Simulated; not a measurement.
Single point with r2SCAN, no spin polarisation. Cutoff 500 eV, PAW datasets, 4×4×3 (shifted by 0.5, 0, 0 steps) k mesh, fermi-dirac filling (width 0.0311 eV).

Computed maps in the lattice plane spanned by a (left to right, 6.10 Å, 18 points from zero) and b (bottom to top, 6.19 Å, 19 points from zero), 60° apart, at height 0.244 along c. The fields are smooth PAW ones with compensation charges, not the true ones near nuclei.

Valence density. Digits on a logarithmic scale: 0 up to 0.03 e/Å³, each further digit a factor of 1.6, 9 from 1.3 e/Å³ up:
```
655789997410135676
545799799631013455
445689549852001344
555579989863001345
776557899864102467
998655678764102468
999864455543101469
938975323332000368
986986311110000147
799986410000000025
578886420012210003
246665310134443200
013443211246776420
000121100257898752
200000000257999974
311111000147980996
532333210025897897
644566531013689998
645678864201468888
```

Task: The cell is WCCl₆. Which atoms lie within 0.2 Å of this plane, and where (fractions of a and b)?

Result: Cl at (0.36, 0.85), Cl at (0.78, 0.15), Cl at (0.08, 0.55). The whole cell:
```
W Cl C
1.0
     3.01688    5.30477   -0.00589
    -3.10249    5.35421   -0.02772
    -3.05403    1.78349    5.75747
W Cl C
1 6 1
Direct
  0.00996 0.99470 0.00236
  0.35947 0.84615 0.24436
  0.78004 0.14518 0.23209
  0.08309 0.55395 0.25023
  0.61699 0.18069 0.76139
  0.23571 0.85560 0.76721
  0.92694 0.44643 0.76718
  0.12947 0.66584 0.56569
```

Origin: a cell with a point defect, so it need not be a known compound. Caveats: many states at the Fermi level without spin polarisation, so a magnetic state may lie lower; the k mesh is coarse if the cell is a metal; atoms or cell far from equilibrium.

The run behind this (8 atoms in its input) took 55 s of wall time on 2 threads (processor not recorded). The program was a development build.
